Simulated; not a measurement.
# Structure relaxation of Zr2Au

Level of theory: DFT PBE, scalar-relativistic, plane waves, PAW. Cutoff 420 eV, Γ-centred k mesh, Gaussian smearing, no spin polarisation in the final step.

The start puts Zr2Au on the cubic Laves (C15) structure type (Fd-3m, No. 227), with Au in place of Mg, Zr in place of Cu, at a guessed volume.

```
Zr Au
1.0
     0.00000    3.95555    3.95555
     3.95555    0.00000    3.95555
     3.95555    3.95555    0.00000
Zr Au
4 2
Direct
  0.62500 0.62500 0.62500
  0.12500 0.62500 0.62500
  0.62500 0.62500 0.12500
  0.62500 0.12500 0.62500
  0.00000 0.00000 0.00000
  0.25000 0.25000 0.25000
```

Cell and atoms relax at zero pressure; the relaxation can't lower the symmetry of the start.

Formation energies are uncorrected and refer to the elements' standard structures at the same level.

(1) What does it relax into?

(2) What are its volume, energy, density and gap?

Results:

(1) It keeps Fd-3m (No. 227). The result has the cubic Laves (C15) structure. Conventional cell: a = 7.959 Å. Zr is coordinated by 6 Zr at 2.81 Å and 6 Au at 3.30 Å; around Au lie 12 Zr at 3.30 Å and 4 Au at 3.45 Å.

```
Zr Au
1.0
     0.00000    3.97967    3.97967
     3.97967    0.00000    3.97967
     3.97967    3.97967    0.00000
Zr Au
4 2
Direct
  0.12500 0.12500 0.12500
  0.62500 0.12500 0.12500
  0.12500 0.12500 0.62500
  0.12500 0.62500 0.12500
  0.50000 0.50000 0.50000
  0.75000 0.75000 0.75000
```

(2) The volume per atom is 21.01 Å³, the density is 10.00 g/cm³ and the energy over the elements is 0.13 eV/atom. The gap on the 8×8×8 mesh is 0 eV (a metal).

The final run used a 8×8×8 mesh on its 6-atom cell and 0.10 eV smearing. For metals, differences of a few meV/atom aren't resolved. Spin–orbit coupling is left out. A later test with randomly moved atoms lowered the energy by 388 meV/atom on a coarse mesh, so it isn't stable against such moves and is likely a saddle point held by symmetry.

Cost: 5 runs of about 16 core-minutes in all, on Intel Xeon Platinum 8488C (Sapphire Rapids) (shared hosts).